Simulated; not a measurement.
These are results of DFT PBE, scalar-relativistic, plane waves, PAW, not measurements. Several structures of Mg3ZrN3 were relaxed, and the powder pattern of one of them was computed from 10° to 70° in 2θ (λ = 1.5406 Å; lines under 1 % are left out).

Cu Kα1 powder pattern (kinematic, no thermal factors).
| 2θ (°) | relative intensity |
| --- | --- |
| 19.87 | 97 |
| 28.25 | 33 |
| 34.78 | 78 |
| 40.37 | 100 |
| 45.39 | 41 |
| 50.00 | 15 |
| 58.42 | 61 |
| 62.35 | 19 |
| 66.13 | 7 |
| 69.81 | 34 |

Question: Which structure gives it?
A. Space group Pm-3m (No. 221), cubic, a = 4.464 Å. Mg has 4 N at 2.23 Å, 4 Zr at 3.16 Å and 8 Mg at 3.16 Å; around Zr lie 6 N at 2.23 Å and 12 Mg at 3.16 Å; N is surrounded by 2 Zr at 2.23 Å and 4 Mg at 2.23 Å.
B. Space group P4mm (No. 99), tetragonal, a = 4.234 Å, c = 5.212 Å. Mg on a site of symmetry 4mm is surrounded by 5 N at 2.15–2.21 Å, 4 Zr at 2.99 Å and 1 N at 3.01 Å; Zr has 4 N at 2.16 Å, 4 Mg at 2.99 Å and 8 Mg at 3.29–3.42 Å; N on a site of symmetry 2mm has 3 Mg at 2.12–2.15 Å and 2 Zr at 2.16 Å; 2 more sites not described.
C. Space group Immm (No. 71), orthorhombic, a = 4.459 Å, b = 4.489 Å, c = 8.867 Å. Mg on a site of symmetry mm2 has 1 N at 2.09 Å, 4 N at 2.24 Å, 8 Mg at 3.06–3.24 Å and 4 Zr at 3.07–3.23 Å; Zr has 4 N at 2.14–2.24 Å and 12 Mg at 3.07–3.23 Å; N on a site of symmetry mm2 has 1 Zr at 2.14 Å and 5 Mg at 2.24–2.30 Å; 2 more sites not described.

Answer: A. Its strongest line, at 2θ = 40.37°, has d = λ/(2 sin θ) = 2.232 Å and is the (2 0 0) reflection of the conventional Pm-3m cell with a = 4.464 Å. The others have their strongest lines at 34.5° (B); 34.8° (C).

The cells needn't be stable.
